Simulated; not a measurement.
The calculation used an electronic-structure code, DFT PBE, scalar-relativistic, plane waves, PAW. Settings: cutoff 420 eV, Γ-centred meshes spaced at most about 0.3 Å⁻¹, and about 0.25 Å⁻¹ or finer for metals (2π included), Gaussian smearing. No spin polarisation.

All energies are static (0 K, no zero-point motion).

Task: Which of these relaxed structures of SiB5 is the lowest in energy?
1.

Space group P6/mmm (No. 191). a = 4.456 Å, b = 4.456 Å, c = 3.429 Å, α = 90.00°, β = 90.00°, γ = 120.00°
| atom | site | symmetry | x | y | z |
| --- | --- | --- | --- | --- | --- |
| Si | 1b | 6/mmm | 0.0000 | 0.0000 | 0.5000 |
| B | 4h | 3m. | 0.3333 | 0.6667 | 0.2511 |
| B | 1a | 6/mmm | 0.0000 | 0.0000 | 0.0000 |

2.

Space group P6/mmm (No. 191). a = 4.374 Å, b = 4.374 Å, c = 2.821 Å, α = 90.00°, β = 90.00°, γ = 120.00°
```tsv
atom	site	symmetry	x	y	z
Si	1a	6/mmm	0.0000	0.0000	0.0000
B	2c	-6m2	0.3333	0.6667	0.0000
B	3g	mmm	0.5000	0.0000	0.5000
```

3.

Space group P-6m2 (No. 187). a = 2.874 Å, b = 2.874 Å, c = 6.521 Å, α = 90.00°, β = 90.00°, γ = 120.00°
| atom | site | symmetry | x | y | z |
| --- | --- | --- | --- | --- | --- |
| Si | 1a | -6m2 | 0.0000 | 0.0000 | 0.0000 |
| B | 2i | 3m. | 0.6667 | 0.3333 | 0.2487 |
| B | 2g | 3m. | 0.0000 | 0.0000 | 0.3501 |
| B | 1f | -6m2 | 0.6667 | 0.3333 | 0.5000 |

Result: 3. The next of these, cell 2, lies 0.76 eV/atom higher. Forms: cell 3 P-6m2; cell 2 CaCu5 type, P6/mmm; cell 1 P6/mmm. Counting B atoms around Si (those within 1.25 times the shortest such distance or 1.15 times the sum of covalent radii; the shortest distance is added where it is long for a bond): cell 3 has Si 8; cell 2 has Si 18 from 2.5 Å; cell 1 has Si 2. Cell 3 holds B–B nets (shortest 1.64 Å); cell 2 holds B–B bonds in all directions (shortest 1.89 Å); cell 1 holds B–B chains (shortest 1.71 Å). All come from invented guesses. Even the lowest of the cells shown lies +0.45 eV/atom against the elements.

No dispersion correction is applied, so the spacing and binding between layers, chains or molecules are poorly described (P6/mmm at 9.8 Å³/atom), and this can change margins and order among such cells. Cells relaxed within their symmetry can be saddle points. Some structure types and database cells were kept out of the candidates from the start, so a known form may be missing.
